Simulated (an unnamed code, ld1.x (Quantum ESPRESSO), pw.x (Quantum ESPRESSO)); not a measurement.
From atom to crystal: TM potential for silicon

Si, norm-conserving Troullier–Martins (Kleinman–Bylander form), made with ld1.x (Quantum ESPRESSO) 7.5 (PBE, scalar-relativistic). Core [Ne], reference 3s2 3p2. Waves: 3s (bound): rc 1.80 bohr; 3p (bound): rc 1.90 bohr; 3d channel at 0.2 Ry: rc 1.50 bohr. Local part: the d channel. Core correction: a·sin(br)/r model core inside 1.55 bohr.

Atomic tests: cutoffs needed: 15 Ry and 35 Ry (the cutoffs (Ry, on a coarse ladder) from which the occupation-weighted sum of valence levels, in a spherical-Bessel basis at the reference potential, stays within 10 and 1 mRy of its value at 400 Ry); ghost test: no extra level below or beside the all-electron valence levels (s, p, d, f tested) (spherical-Bessel basis up to 400 Ry, 20 bohr box); largest excitation error: +108 meV (all-electron minus pseudo) for 3s1 3p0, out of 7 test configurations.

Crystal test: bcc Si in pw.x 7.5, no spin, 15³ k-points, Fermi–Dirac smearing 0.01 Ry, cutoffs 50/200 Ry. The reference is all-electron LAPW (unnamed code) with the same functional, mesh and smearing; V0 and B0 come from Birch–Murnaghan fits to the pressures at five volumes. Errors are pseudo minus all-electron; Δ is the rms difference of the E(V) curves that follow from these fits, minima aligned, over ±6 % about the mean V0. Mesh and smearing are coarse, so the numbers serve the comparison and aren't converged zero-temperature values; the lattice is a test structure that the element need not adopt.

| V (Å³/atom) | P all-electron (GPa) | P pseudo (GPa) |
| --- | --- | --- |
| 13.863 | 5.77 | 4.84 |
| 14.228 | 2.88 | 2.01 |
| 14.593 | 0.35 | -0.47 |
| 14.958 | -1.86 | -2.62 |
| 15.323 | -3.80 | -4.51 |

All-electron: a0 = 3.083 Å (V0 = 14.65 Å³/atom), B0 = 93.0 GPa.

Pseudopotential: mean pressure error (GPa): -0.82; a0 (Å): 3.074; a0 error (%): -0.29; B0 error (%): +1.5; Δ (meV/atom): 2.6. The logarithmic derivative shows an extra or strongly shifted pseudo pole above the reference energy (s near 0.70 Ry).

At the middle volume, how do free energy and pressure move when the wave cutoff is lowered (ecutrho kept at four times it)?

```tsv
cutoff (Ry)	shift of F (meV/atom)	shift of P (GPa)
22	+66.9	+0.18
30	+34.1	-0.64
40	+5.0	-0.21
```

The run at the middle volume (120 k-points, 6 iterations) took about 6.9 s on one core of a shared host (Neoverse-V1, 32 threads, 247 GiB, load 17).
